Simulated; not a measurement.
# Yb4ScTl: which spin order is lowest?

Method: DFT PBE, scalar-relativistic, plane waves, PAW. All cells share a 420 eV cutoff and Γ-centred k meshes spaced about 0.3 Å⁻¹ or finer (0.25 for metals, 2π included). Collinear spin where magnetic atoms keep a moment.

The cell below was relaxed from parallel moments. Cell and atoms were then relaxed again from each of the other starts listed; signs follow the order of the atoms, and wave vectors are in units of this cell's reciprocal vectors.

```xyz
6
Lattice="3.6176 0.0000 0.0000 -1.8088 3.1329 0.0000 0.0000 0.0000 16.7123" Properties=species:S:1:pos:R:3 pbc="T T T"
Yb    0.0000    2.0886   13.9933
Yb    0.0000    2.0886    5.8054
Yb    1.8088    1.0443   10.9069
Yb    1.8088    1.0443    2.7190
Sc    0.0000    0.0000    0.0000
Tl    0.0000    0.0000    8.3562
```

A. opposed moments in the cell: ↑ ↓ ↓ ↑ · ·
B. parallel moments
C. no spin polarisation

Question: Which order is lowest, and what are the energies and moments?

Answer: A and B end in one state (ferromagnetic moments up to 0.4 μB), which is level with C within the noise.

| start | ends with | ΔE (meV/atom) | largest site moment (μB) | net moment (μB/atom) | V (Å³/atom) | gap on mesh (eV) | group |
| --- | --- | --- | --- | --- | --- | --- | --- |
| B | ferromagnetic | 0 | 0.37 | 0.12 | 31.57 | 0.00 | P-3m1 |
| A | ferromagnetic | 0 | 0.37 | 0.12 | 31.57 | 0.00 | P-3m1 |
| C | no moments | 1 | 0.00 | 0.00 | 31.52 | 0.00 | P-3m1 |

Only these collinear orders were computed (4 further starts didn't finish or ended in doubt).

For metals, differences of a few meV/atom aren't resolved. Spin–orbit coupling, which can matter for Tl, is left out. The 4f shell of Yb is treated without a Hubbard U.

Cost: 3 of the runs behind this (PBE cell relaxation; inputs of 6 atoms) took 2 to 9.3 min of wall time each, on one thread of Arm Neoverse V1. Launch command: `dft run input.yaml --threads 1 --pin off --max-ram 2560MiB --backend cpu --events-out ev --progress --plain --runs-dir out`. The hosts were shared, so the times are rough. The program was a development build.
